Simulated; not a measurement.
Method: DFT PBE, scalar-relativistic, plane waves, PAW. Cutoff 420 eV, Γ-centred meshes of about 0.25 Å⁻¹ or finer for metals and 0.3 Å⁻¹ for insulators (2π included), Gaussian smearing. No spin polarisation.

All energies are static (0 K, no zero-point motion).

Two relaxed structures of ZnTe3P2Pt:

A. Space group R-3m (No. 166), trigonal, a = 7.406 Å, c = 11.280 Å. Zn has 2 P at 2.22 Å; Te has 2 P at 2.63 Å and 2 Pt at 2.85 Å; P is surrounded by 1 Zn at 2.22 Å, 3 Te at 2.63 Å and 1 Pt at 3.42 Å; Pt is surrounded by 6 Te at 2.85 Å and 2 P at 3.42 Å.

B. Space group P4mm (No. 99), tetragonal, a = 4.786 Å, c = 7.593 Å. Around Zn lie 1 Te at 2.55 Å and 4 Te at 2.75 Å; around Te on a site of symmetry 2mm lie 2 Zn at 2.75 Å, 4 P at 2.82–2.87 Å and 4 Te at 3.38 Å; Te on a site of symmetry 4mm has 1 Zn at 2.55 Å; around P on its first site lie 1 Pt at 2.26 Å and 4 Te at 2.82 Å; around Pt lie 2 P at 2.26 Å and 4 Te at 3.39 Å; 1 more site not described.

**Question.** Which is lower in energy, and by how much?

**Answer.** A is lower, by 23 meV/atom. A has space group R-3m (No. 166), 25.5 Å³/atom and no gap on its mesh; B has space group P4mm (No. 99), 24.9 Å³/atom and no gap. Counting P or Te atoms around Pt and Zn (for each partner element, those within 1.25 times its shortest distance or 1.15 times the sum of covalent radii, where it is the nearest in units of that sum or under 1.3; a plus sign parts groups by distance over the sum of covalent radii), A has Zn 2, Pt 6 and B has Zn 5, Pt 2+4. Even the lower one lies +0.22 eV/atom against the reference forms of the elements (uncorrected), so neither is stable at this level. Both come from trial cells of a structure search, whose lowest cell (P4/mmm, 23.8 Å³/atom) lies 175 meV/atom below the lower of the two.

For metals, differences of a few meV/atom aren't resolved. These runs have no spin–orbit coupling, which can matter for Pt and Te. Cells relaxed within their symmetry can be saddle points. Some structure types and database cells were kept out of the candidates from the start, so a known form may be missing.

Run times: 3 of the runs behind this (PBE cell relaxation; inputs of 7 atoms) took 2.8 to 5.7 min of wall time each, on one thread of Intel Xeon at 2.5 GHz (Skylake/Cascade Lake). Launch command: `dft run input.yaml --threads 1 --pin off --max-ram 2560MiB --backend cpu --events-out ev --progress --plain --runs-dir out`. The hosts were shared with other jobs. The program was a development build.
